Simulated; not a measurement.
Computed with DFT PBE, scalar-relativistic, plane waves, PAW. Settings: cutoff 420 eV, Γ-centred meshes spaced at most about 0.3 Å⁻¹, and about 0.25 Å⁻¹ or finer for metals (2π included), Gaussian smearing. Collinear spin in cells that started with moments and kept them past the coarse steps, no spin elsewhere.

Temperature and zero-point effects are left out.

Two forms of CdO5 were relaxed alike.

A. (site moments O 0.6 (×2), 0.3 (×3) μB)

```xyz
6
Lattice="4.3962 0.0000 0.0000 -2.1981 3.8072 0.0000 0.0000 0.0000 8.0468" Properties=species:S:1:pos:R:3 pbc="T T T"
Cd    0.0000    0.0000    0.0000
O     0.0000    0.0000    4.6319
O     0.0000    0.0000    3.4149
O     2.1981    0.0000    0.0000
O    -1.0991    1.9036    0.0000
O     1.0991    1.9036    0.0000
```

B. (site moments O 1.6 (×3), 1.5 (×2) μB)

```xyz
6
Lattice="4.3366 0.0000 0.0000 -2.1683 3.7556 0.0000 0.0000 0.0000 4.1072" Properties=species:S:1:pos:R:3 pbc="T T T"
Cd    0.0000    0.0000    2.0536
O    -1.4537    2.5179    0.0000
O     0.0000    2.5037    2.0536
O     2.9074    0.0000    0.0000
O     2.1683    1.2519    2.0536
O     0.7146    1.2377    0.0000
```

Question: Which form is favoured at zero pressure, and by what margin per atom?

Answer: A is lower, by 0.70 eV/atom. A has space group P6/mmm (No. 191), 22.4 Å³/atom and no gap on its mesh; B has space group P-62m (No. 189), 11.1 Å³/atom and no gap. Counting O atoms around Cd (those within 1.25 times the shortest such distance or 1.15 times the sum of covalent radii; the shortest distance is added where it is long for a bond), A has Cd 6 and B has Cd 12 from 2.5 Å. A holds O–O pairs (shortest 1.22 Å, as in O₂); in B the shortest O–O distance is 2.48 Å. Even the lower one lies +0.52 eV/atom against the reference forms of the elements (uncorrected), so neither is stable at this level. Both come from invented guesses.

Weakly bound directions are ill-defined at this level, which has no dispersion term (P6/mmm), and this can change margins and order among such cells. The magnetic state reached may not be the lowest. Cells relaxed within their symmetry can be saddle points. Some types were kept out of the candidates beforehand, so the set may lack a known form.

Cost: of two of the runs behind this (PBE cell relaxation; inputs of 6 atoms), the shorter took 2.1 min of wall time and the longer 6 min, on one thread of Intel Xeon at 2.7 GHz. Launch command: `dft run input.yaml --threads 1 --pin off --max-ram 2560MiB --backend cpu --events-out ev --progress --plain --runs-dir out`. The hosts were shared with other jobs. The program was a development build.
